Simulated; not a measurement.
These are results of DFT PBE, scalar-relativistic, plane waves, PAW, not measurements. All cells share a 420 eV cutoff and Γ-centred k meshes spaced at most about 0.3 Å⁻¹ (about 0.25 or finer for metals, 2π included). Spin is collinear in cells that carry moments; the others ran without spin or lost their moments.

Temperature and zero-point effects are left out.

Compare these two cells of Ti₃Al₃Cu₂, each relaxed at this level.

A. (no moments)

```
Ti Al Cu
1.0
     6.86979    0.00000    0.00000
    -3.43490    5.94941    0.00000
     0.00000    0.00000    3.02659
Ti Al Cu
3 3 2
Direct
  0.40190 0.00000 0.50000
  0.59810 0.59810 0.50000
  0.00000 0.40190 0.50000
  0.76240 0.00000 0.00000
  0.23760 0.23760 0.00000
  0.00000 0.76240 0.00000
  0.33333 0.66667 0.00000
  0.66667 0.33333 0.00000
```

B. (parallel moments up to 0.5 μB)

```
Ti Al Cu
1.0
     3.97390    0.00000    0.00000
     0.00000    3.97948    0.00000
     0.00000    0.00000    7.61415
Ti Al Cu
3 3 2
Cartesian
  1.9870 1.9897 5.6815
  1.9870 1.9897 1.9327
  1.9870 0.0000 0.0000
  1.9870 0.0000 3.8071
  0.0000 1.9897 0.0000
  0.0000 1.9897 3.8071
  0.0000 0.0000 5.6957
  0.0000 0.0000 1.9185
```

Question: Which form is favoured at zero pressure, and by what margin per atom?

Answer: B is lower, by 15 meV/atom. A has space group P-62m (No. 189), 15.5 Å³/atom and no gap on its mesh; B has space group Pmmm (No. 47), 15.1 Å³/atom and no gap. Counting all near atoms (those within 1.25 times the shortest distance at each site; a plus sign parts nearer from farther groups), A has Ti 12, Al 12, Cu 9+2 and B has Ti 12, Al 12, Cu 12. Their magnetic states differ too, which can make part of the margin. In A, around Ti lie 4 Cu at 2.58 Å, 6 Al at 2.84–2.90 Å and 2 Ti at 3.03 Å; Al has 2 Cu at 2.68 Å, 2 Al at 2.83 Å, 6 Ti at 2.84–2.90 Å and 2 Al at 3.03 Å; around Cu lie 6 Ti at 2.58 Å, 3 Al at 2.68 Å and 2 Cu at 3.03 Å. In B, around Ti on a site of symmetry mm2 lie 6 Al at 2.73–2.77 Å, 2 Ti at 2.77 Å and 4 Cu at 2.81 Å; Al on its first site is surrounded by 4 Ti at 2.73 Å, 4 Cu at 2.74 Å and 4 Al at 2.81 Å; Cu has 6 Al at 2.74–2.76 Å and 6 Ti at 2.76–2.81 Å; 3 more sites not described. Both come from invented guesses. The lowest form computed isn't among them: it has space group P4/mmm (No. 123), 15.0 Å³/atom and lies 19 meV/atom below the best shown.

For metals, differences of a few meV/atom aren't resolved. The magnetic state reached may not be the lowest. Cells relaxed within their symmetry can be saddle points. Some structure types and database cells were kept out of the candidates from the start, so a known form may be missing.
